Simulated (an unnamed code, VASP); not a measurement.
One calculation of TiH3, two programs

```
CELL_PARAMETERS angstrom
3.54236 0.00000 0.00000
-1.77118 3.06777 0.00000
0.00000 0.00000 5.93107
ATOMIC_POSITIONS crystal
Ti 0.33333 0.66667 0.25000
Ti 0.66667 0.33333 0.75000
H 0.33333 0.66667 0.56342
H 0.33333 0.66667 0.93658
H 0.66667 0.33333 0.43658
H 0.66667 0.33333 0.06342
H 0.00000 0.00000 0.25000
H 0.00000 0.00000 0.75000
```

Alike in both runs: task relaxation of cell and atoms; functional PBE; k mesh 6 × 6 × 4; occupations gaussian, width 0.1 eV; no spin polarisation.

|  | VASP | unnamed code |
| --- | --- | --- |
| version | VASP 6.6.1 | unnamed code |
| potentials or method | VASP PAW PBE potentials, release 64 (Ti_sv, H) | scalar-relativistic, plane waves, PAW |
| plane-wave cutoff (eV) | 600 | 420 |
| valence electrons in the cell | 30 | 30 |

VASP gave:

```
gap on the k mesh at the Fermi level, each at its own relaxed structure (eV) : none
relaxed volume (Å³/atom)                                                     : 6.10
relaxed cell length with the largest relative difference (Å)                 : 5.601
energy change over the relaxation (meV/atom)                                 : -227
```

Problem. Which values does the unnamed code return?

Solution. gap on the k mesh at the Fermi level, each at its own relaxed structure (eV): none; relaxed volume (Å³/atom): 6.06; relaxed cell length with the largest relative difference (Å): 5.585; energy change over the relaxation (meV/atom): -227.

A gap of «none» marks a metal or a gap that the smearing closes.

Caveats: the volume moved by over 15 % (VASP).

How long it took:

- unnamed code: 9.6 s of wall time on 1 thread of an Intel Xeon Platinum 8488C (Sapphire Rapids), started by `dft run input.yaml --threads 1 --pin off --max-ram 2048MiB --backend cpu --events-out ev --progress --plain --runs-dir out`.

Each time is that of a single run on a host shared with other jobs, which can slow it. The unnamed code's time covers its whole relaxation, of 7 steps. The unnamed code was a development build.
